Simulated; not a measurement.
A relaxed cell of TiGe₂ is given with its symmetry left out. The cell was found from a structure generator's guess, not taken from experiment.

Level of theory: DFT PBE, scalar-relativistic, plane waves, PAW. Cutoff 420 eV, Γ-centred mesh, Gaussian smearing, collinear spin.

```
Ti Ge
1.0
     4.85664    0.00000    0.00000
    -2.42832    4.20597    0.00000
     0.00000    0.00000    2.65668
Ti Ge
1 2
Direct
  0.00000 0.00000 0.50000
  0.33333 0.66667 0.50000
  0.66667 0.33333 0.50000
```

The zero of energy is the elements' standard structures at the same level; no fitted shifts are applied.

**Question.** Find its symmetry and describe it.

**Answer.** P6/mmm (No. 191). Conventional cell: a = 4.857 Å, c = 2.657 Å. Around Ti lie 2 Ti at 2.66 Å and 6 Ge at 2.80 Å; Ge has 5 Ge at 2.66–2.80 Å and 3 Ti at 2.80 Å.

**Question.** What is its formation energy per atom?

**Answer.** +0.22 eV/atom. A positive value: parting into the elements would lower its energy.

**Question.** Is it a metal?

**Answer.** Yes, bands cross the Fermi level on the 12×12×18 mesh.

**Question.** Which magnetic moments does it keep?

**Answer.** 0.00 μB per atom net, the space between the atoms included; by site: all under 0.1 μB.

The last run used collinear spin, a 12×12×18 mesh (in the run's order of axes) for its 3-atom cell and Gaussian smearing of 0.10 eV. Symmetry constrained the relaxation, so the result can be a saddle point.

Wall times with 3 atoms in the input, where recorded: PBE single point (2 runs), 2.2 to 13 s each; PBE cell relaxation (2 runs), 28 s to 4 min each. They ran on one thread of Arm Neoverse V1. Launch command: `dft run input.yaml --threads 1 --pin off --max-ram 2048MiB --backend cpu --events-out ev --progress --plain --runs-dir out`. The times give a sense of scale, and aren't a controlled comparison. The hosts were shared with other jobs. The program was a development build.
